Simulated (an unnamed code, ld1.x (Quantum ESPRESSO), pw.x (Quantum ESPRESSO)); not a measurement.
## What a changed setting does to a pw.x run (diamond Al)

Potential: norm-conserving Troullier–Martins (Kleinman–Bylander form), ld1.x (Quantum ESPRESSO) 7.5, PBEsol; core [Ne], reference 3s2 3p1; waves: 3s (bound): rc 2.00 bohr; 3p (bound): rc 2.90 bohr; 3d channel at -0.2 Ry: rc 2.30 bohr; local part: all-electron potential smoothed inside 1.95 bohr (lloc = -2); core correction: none.

The reference run (k-mesh 8³, cutoffs 40/160 Ry, Fermi–Dirac 0.01 Ry, mixing_beta 0.4, conv_thr 1e-9, no spin) gives -0.07 GPa at 26.969 Å³/atom, where all-electron LAPW gives 0.01 GPa. This run, with its own iteration cap, changes input_dft to sla+noc, a wrong or extreme entry chosen on purpose.

```
&control
  calculation='scf', prefix='x', pseudo_dir='./', outdir='./tmp', tstress=.true., disk_io='none'
/
&system
  ibrav=0, nat=2, ntyp=1, ecutwfc=40, ecutrho=160, nbnd=10,
  occupations='smearing', smearing='fd', degauss=0.01, input_dft='sla+noc'
/
&electrons
  conv_thr=1e-09, mixing_beta=0.4, electron_maxstep=70
/
ATOMIC_SPECIES
Al 1.0 Al.UPF
CELL_PARAMETERS angstrom
  0.00000000 2.99885141 2.99885141
  2.99885141 0.00000000 2.99885141
  2.99885141 2.99885141 0.00000000
ATOMIC_POSITIONS crystal
Al 0.0000 0.0000 0.0000
Al 0.2500 0.2500 0.2500
K_POINTS automatic
8 8 8 0 0 0
```

```bash
pw.x < Al.scf.in > Al.scf.out
```

**Question.** How does the run end?

**Answer.** It converges in 6 iterations; the free energy moves by +3.39 eV/atom and the pressure by +2.60 GPa. The functional is no longer that of the file, so the result is not meaningful.

```
Exchange-correlation= SLA+NOC
     Message from routine setup:
     using ibrav=0 with symmetry is DISCOURAGED, use correct ibrav instead
     lattice parameter (alat)  =       8.0144  a.u.
     unit-cell volume          =     363.9917 (a.u.)^3
     number of electrons       =         6.00
     number of Kohn-Sham states=           10
     kinetic-energy cutoff     =      40.0000  Ry
     charge density cutoff     =     160.0000  Ry
     scf convergence threshold =      1.0E-09
     Exchange-correlation= SLA+NOC
     number of k points=    29  Fermi-Dirac smearing, width (Ry)=  0.0100
     iteration #  1     ecut=    40.00 Ry     beta= 0.40
     total energy              =      -7.71251491 Ry
     estimated scf accuracy    <       0.00763166 Ry
     iteration #  2     ecut=    40.00 Ry     beta= 0.40
     total energy              =      -7.71252805 Ry
     estimated scf accuracy    <       0.00265226 Ry
     iteration #  3     ecut=    40.00 Ry     beta= 0.40
     total energy              =      -7.71255225 Ry
     estimated scf accuracy    <       0.00001604 Ry
     iteration #  4     ecut=    40.00 Ry     beta= 0.40
     total energy              =      -7.71255450 Ry
     estimated scf accuracy    <       0.00000092 Ry
     iteration #  5     ecut=    40.00 Ry     beta= 0.40
     total energy              =      -7.71255458 Ry
     estimated scf accuracy    <       0.00000001 Ry
     iteration #  6     ecut=    40.00 Ry     beta= 0.40
     the Fermi energy is     4.1278 ev
!    total energy              =      -7.71255459 Ry
     estimated scf accuracy    <          3.2E-10 Ry
     smearing contrib. (-TS)   =      -0.00673649 Ry
     The total energy is F=E-TS. E is the sum of the following terms:
     one-electron contribution =       2.89271524 Ry
     hartree contribution      =       0.37832995 Ry
     xc contribution           =      -2.42187554 Ry
     ewald contribution        =      -8.55498774 Ry
     convergence has been achieved in   6 iterations
          total   stress  (Ry/bohr**3)                   (kbar)     P=       25.26
     Message from routine punch:
     Nothing written, as per user request (disk_io='none')
```

The run took about 6.1 s on one core of a shared host (Neoverse-V1, 32 threads, 247 GiB, load 26).
